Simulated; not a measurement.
An input:

```yaml
crystal:
  lattice:
    - [-1.415709269, 1.415709269, 1.415709269]
    - [1.415709269, -1.415709269, 1.415709269]
    - [1.415709269, 1.415709269, -1.415709269]
  atoms:
    - { symbol: Co, position: [0.0, 0.0, 0.0] }
hamiltonian:
  xc: pbesol
  pseudopotentials:
    kind: paw
    paw:
      Co: "pseudopotentials/Co.paw"
basis:
  ecutwfc: 420
  fft_grid_basis: typed
kpoints:
  mp_grid: { grid: [26, 26, 26], shift: [0, 0, 0] }
magnetization:
  spin_polarized: false
scf:
  occupations: { method: fermi_dirac, width: 0.1 }
output:
  stress: true
```

Terminal output

```
Warning: the record states the generating functional pbe (its physics header spells it `PBE`), which answers neither for hamiltonian.xc's functional nor for the pbesol family's — results may be inconsistent (PPs are generated against a specific XC)
Engine: dft, aarch64-unknown-linux-gnu
Pseudopotentials: kind: paw
Pseudopotential: Co, paw, valence charge 17, recommended cutoff 420 eV (normal) 
Functional definition: PBEsol
  exchange = pbesol_x
  correlation = pbesol_c
Crystal: 1 atoms, lattice volume = 11.350 Å³
Basis set: ecut = 420 eV, 225 PW (Γ)
Bands: 13, of which v1, the nominal top of the filled ones, is band 9 counted from 1 (8 counted from 0)
Symmetry: 48 space group operations
Space group: Im-3m (ITA 229), of the structure as read, at distance tolerance 2.2e-5 Å
k-points: 511 of 17576
Non-local potential: Co, projectors of the file, l = 0: 3, l = 1: 2, l = 2: 3, l = 3: 1
PAW form: soft (Blöchl's): semilocal exchange-correlation on the pseudo side does not see the compensation charge
PAW frozen core: Co, regenerated for the run's functional, and the local potential with it (the file was generated under x = pbe(κ = 0.804, μ = 0.2195149727645171), c = pbe(β = 0.06672455060314922))
PAW one-centre angular grid: Co, 590 points (default); XC on 64 Gauss nodes
Initial density: superposition of atomic densities (neutral atoms: chi_scale 0, normalization atom), corrected by the library's trained network
Initial wavefunctions: pseudopotential atomic-orbital guess
Functional: x = pbesol(κ = 0.804, μ = 0.12345679012345678), c = pbesol(β = 0.046)
SCF iter   1: F=—  HF=-5092.538284 eV  |F-HF|=—  |Δ(HF+E_count)|=         —  Δρ=2.29e-2  dr2=3.10e-2  ethr=1.77e-3  ⟨swp⟩=5.1  Hψ=33137  notcnv=0
SCF iter   2: F=—  HF=-5092.532584 eV  |F-HF|=—  |Δ(HF+E_count)|=   5.70e-3  Δρ=3.29e-3  dr2=5.85e-4  ethr=1.82e-4  ⟨swp⟩=2.0  Hψ=12239  notcnv=0
SCF iter   3: F=—  HF=-5092.532705 eV  |F-HF|=—  |Δ(HF+E_count)|=   1.22e-4  Δρ=6.47e-4  dr2=1.63e-5  ethr=3.44e-6  ⟨swp⟩=2.3  Hψ=11025  notcnv=0
SCF iter   4: F=—  HF=-5092.532746 eV  |F-HF|=—  |Δ(HF+E_count)|=   4.03e-5  Δρ=1.15e-4  dr2=4.52e-7  ethr=9.57e-8  ⟨swp⟩=2.0  Hψ=11121  notcnv=0
iter 5 did not close the SCF: its close was put off for the readings that it lacked (scf_convergence_deferred on its scf_iter line)
SCF iter   5: F=-5092.532746 eV  HF=-5092.532746 eV  |F-HF|=2.72e-9  |Δ(HF+E_count)|=   5.38e-8  Δρ=9.71e-6  dr2=6.14e-9  ethr=2.66e-9  ⟨swp⟩=2.8  Hψ=11870  notcnv=0
SCF iter   6: F=-5092.532746 eV  HF=-5092.532746 eV  |F-HF|=7.28e-12  |Δ(HF+E_count)|=   4.07e-9  Δρ=8.69e-7  dr2=1.96e-11  ethr=3.61e-11  ⟨swp⟩=1.9  Hψ=20330  notcnv=0
SCF 1 converged in 6 iterations: F = -5092.532746 eV  dr2 = 1.96e-11
SCF converged after 6 iterations
Free energy (F): -5092.532746 eV
Harris-Foulkes:  -5092.532746 eV  (|F-HF|=7.28e-12)
Internal energy: -5092.411050 eV  (E = F + TS)
E sigma→0 (E₀):  -5092.471898 eV
Entropy (-TS):   -0.121695 eV (-121.695 meV/atom)
Fermi energy:    17.343120 eV
--- Per-component energies (eV) ---
  E_band       = -259.998565
  E_kinetic    = 452.565395
  E_local      = -2896.711782  (includes V_loc(G=0)·N_el)
  E_nonlocal   = 456.010662
  E_hartree    = 1209.078608
  E_xc         = -157.017969
  E_vxc        = -203.538907  (∫ρ·V_xc dr)
  E_paw        = -1482.129835  (= ΣΔE_a)
  E_vpaw       = -486.481254  (= ΣTr[D̂ρ^β])
  E_aug_tail   = 0.000080  (compensation charges beyond the density's cutoff)
  E_ewald      = -2674.394629
  E_core_change = 0.188419  (= ΣΔE_core)
  E_smearing   = -0.121695  (= −TS)
  E_closure    = 0.000000  (closes the sum)
  Σ components = -5092.532746   (vs F -5092.532746, Δ=0.00e0)
--- Stress (GPa, compression-positive) ---
      -23.256465      -0.000000      -0.000000
       -0.000000     -23.256465      -0.000000
        0.000000      -0.000000     -23.256465
  P = ⅓ Tr σ = -23.2565 GPa (-232.565 kbar)
```

The PBEsol equation of state behind this took 2.9 s on 2 threads (processor not recorded). The program was a development build.
